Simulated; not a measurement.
Polymorphs of GaMo

These are results of DFT PBE, scalar-relativistic, plane waves, PAW, not measurements. All cells share a 420 eV cutoff and Γ-centred k meshes spaced at most about 0.3 Å⁻¹ (about 0.25 or finer for metals, 2π included). No spin polarisation.

Energies over the elements count from the elements' standard structures at the same level, with no fitted energy shifts.

These are static total energies at zero pressure. Larger cells and other orderings weren't all tried, so the list isn't exhaustive. For metals, differences of a few meV/atom aren't resolved.

Invented guesses were relaxed alike, and ends that match in structure were merged. ΔE counts from the first row. Coordination counts all near atoms (those within 1.25 times the shortest distance at each site; a plus sign parts nearer from farther groups). The ends were matched against large subsets of the Crystallography Open Database and the Materials Project, so a missing match doesn't prove that a structure is unreported.

```
#                   reached from               type and space group  atoms  Å³/atom      coordination  ΔE (meV/atom)  gap on mesh (eV)  in databases
1                    random cell                   P4/nmm (No. 129)      4     15.6  Ga 10+4, Mo 10+4              0              0.00      no match
2  tungsten carbide type (P-6m2)                    P-6m2 (No. 187)      2     15.6      Ga 12, Mo 12             77              0.00      no match
3         AuCd (B19) type (Pmma)          AuCd (B19), Pmma (No. 51)      4     15.3      Ga 12, Mo 12            132              0.00      no match
4              CoSi type (P2_13)        FeSi (B20), P2_13 (No. 198)      8     15.7    Ga 7+6, Mo 7+6            138              0.00      no match
5                VIr type (Cmmm)                      Cmmm (No. 65)      4     15.3    Ga 11, Mo 11+2            138              0.00      no match
6                    random cell        CuPt (L1_1), R-3m (No. 166)      2     15.7      Ga 12, Mo 12            150              0.00      no match
7  caesium chloride type (Pm-3m)  caesium chloride, Pm-3m (No. 221)      2     15.2    Ga 8+6, Mo 8+6            253              0.00      no match
```

The lowest: Space group P4/nmm (No. 129), tetragonal, a = 3.299 Å, c = 5.715 Å. Ga has 4 Ga at 2.72 Å, 6 Mo at 2.77–2.89 Å and 4 Ga at 3.30 Å; Mo is surrounded by 4 Mo at 2.69 Å, 6 Ga at 2.77–2.89 Å and 4 Mo at 3.30 Å. Its energy over the elements is −0.07 eV/atom. Whether it is stable depends on the other phases of the system, which aren't compared here. An observed structure of this formula, if there is one, may be missing.

```
Ga Mo
1.0
     3.29944    0.00000    0.00000
     0.00000    3.29944    0.00000
     0.00000    0.00000    5.71538
Ga Mo
2 2
Direct
  0.50000 0.00000 0.12203
  0.00000 0.50000 0.87797
  0.50000 0.00000 0.61645
  0.00000 0.50000 0.38355
```

The second: Space group P-6m2 (No. 187), hexagonal, a = 2.871 Å, c = 4.377 Å. Ga is surrounded by 6 Mo at 2.75 Å and 6 Ga at 2.87 Å; Mo is surrounded by 6 Ga at 2.75 Å and 6 Mo at 2.87 Å. Counting all near atoms, the first has Ga 10+4, Mo 10+4 and the second has Ga 12, Mo 12. Cells relaxed within their symmetry can be saddle points.

```cif
data_structure
_symmetry_space_group_name_H-M 'P 1'
_symmetry_Int_Tables_number 1
_cell_length_a 2.8710
_cell_length_b 2.8710
_cell_length_c 4.3773
_cell_angle_alpha 90.000
_cell_angle_beta 90.000
_cell_angle_gamma 120.000
_cell_volume 31.25
loop_
_atom_site_label
_atom_site_type_symbol
_atom_site_fract_x
_atom_site_fract_y
_atom_site_fract_z
_atom_site_occupancy
Ga1 Ga 0.00000 0.00000 0.00000 1
Mo1 Mo 0.66667 0.33333 0.50000 1
```

Some types were kept out of the candidates beforehand, so the set may lack a known form.
